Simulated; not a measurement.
**KH2I3O, a known structure type with other elements, at an estimated volume**

```xyz
14
Lattice="4.6597 0.0084 -0.0348 0.0182 10.2534 -0.0980 0.2535 -0.0838 8.5548" Properties=species:S:1:pos:R:3 pbc="T T T"
H     1.9668    8.1473    3.1658
H     4.2884    1.9785    7.4252
H     1.7207    6.6556    2.7909
H     4.3028    3.5594    7.1132
I     1.8238    0.3726   -0.0105
I     4.3288    9.9688    4.1493
O     1.9302    7.4112    2.4710
O     4.4563    2.6901    6.7456
I     4.3913    4.5199    3.4110
I     2.1968    5.5928    7.6982
K     4.2731    7.7896    0.9037
K     1.9405    2.3356    5.2660
I     0.8235    2.5394    1.6880
I     3.3202    7.6998    5.9323
```

The numbers come from plane-wave PAW DFT: PBEsol, no spin polarisation, 420 eV, 4×2×2 (shifted by 0.5, 0.5, 0 steps) k points, fermi-dirac occupations (width 0.1 eV). Nothing was relaxed.

**Question.** Where is the largest force?

**Answer.** The largest is on O7: 10.70 eV/Å, components (2.50, 9.81, -3.44). It makes 176° with the line to a nearest neighbour, H3 at 0.85 Å, pointing away from it.

**Question.** Is it stable against the elements?

**Answer.** -0.83 eV an atom against the elements' usual phases (free molecules for gases, crystals otherwise, with no correction for O₂ or N₂), so it is bound against them; other compounds may still compete. Relaxing would lower it.

**Question.** Metal or insulator? Give the gap.

**Answer.** The gap on the k mesh is 1.66 eV; the mesh may miss the band edges, so the true gap of this level can be smaller.

**Question.** Is the cell too large or too small?

**Answer.** The pressure is 0.2 GPa (compression positive), so with the atoms held at these fractions the cell is close to zero pressure; the forces are large, so a full relaxation may end otherwise. The principal stresses -0.4, -0.1, 1.2 GPa differ, so its shape would change too.

**Question.** Which orbitals make up the band edges?

**Answer.** Within 0.7 eV of the edges, the states project mainly on I p (97 %) below the gap and on I p (94 %) above it.

Origin: a known structure type with other elements, at an estimated volume, so it need not be a known compound. Caveats: an odd or shifted mesh can miss the band edges, so this level's true gap may be smaller; no spin-orbit coupling, which can shift this gap by tenths of an eV; atoms or cell far from equilibrium.

Cost: 42 s on 1 thread of Arm Neoverse V2, on a shared host, peak memory 0.61 GiB (start from a saved density). The time holds forces, stress, DOS, ELF.
